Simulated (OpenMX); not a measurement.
# DyN in OpenMX: the effect of starting spin order

The system is DyN.

```
Dy N
1.0
     0.00000    2.70092    2.70092
     2.70092    0.00000    2.70092
     2.70092    2.70092    0.00000
Dy N
1 1
Direct
  0.00000 0.00000 0.00000
  0.25000 0.25000 0.25000
```

The cell comes from a database or a generator and needn't be the stable form of this composition.

Alike in all runs:

- Program: OpenMX 3.8.5
- Task: single point
- Functional: PBE
- Potentials or basis: OpenMX 2013 PBE set, Dy8.0-s3p2d2f1, N6.0-s2p2d1, grid cutoff 400 Ry
- k mesh: 7 × 7 × 7
- Occupations: fermi-dirac, width 0.05 eV

Q: One run gave: energy over the lowest run 2690.6 meV/atom; gap on the mesh none; pressure -9.4 GPa; final net moment 0.00 μB; final largest site moment 0.00 μB. Which starting spin order did it use?
A. ferromagnetic start, larger moments
B. nm
C. fm

A: B.

```tsv
starting spin order	spin	starting moments	energy over the lowest run (meV/atom)	gap on the mesh (eV)	pressure (GPa)	final net moment (μB)	final largest site moment (μB)
fm	collinear spin, ferromagnetic start	[5.0, 0.0] μB	0.0	0.58	-10.1	5.00	4.94
ferromagnetic start, larger moments	collinear spin, ferromagnetic start	[6.5, 0.0] μB	0.0	0.58	-10.1	5.00	4.94
nm	collinear spin, zero start	[0.0, 0.0] μB	2690.6	none	-9.4	0.00	0.00
```

Caveats: the magnetic or orbital state may not be the lowest; spin-orbit coupling is left out, which moves the levels of the heavy elements; the basis of atomic orbitals isn't converged, which shifts pressures, moduli and gaps; without U or exact exchange the f levels are misplaced, which can close gaps and shift moments and volumes; an odd mesh through Γ misses points on the zone boundary, where band edges often lie (some runs).

A gap of «none» marks a metal or a gap under the smearing width.

Time and hardware: 3 timed runs behind this (PBE single point; inputs of 2 atoms) took 3.4 to 5.9 min of wall time each, on one thread of Arm Neoverse V1. Launch command: `openmx DyN.dat -nt 1 > DyN.std`. The hosts were shared with other jobs.
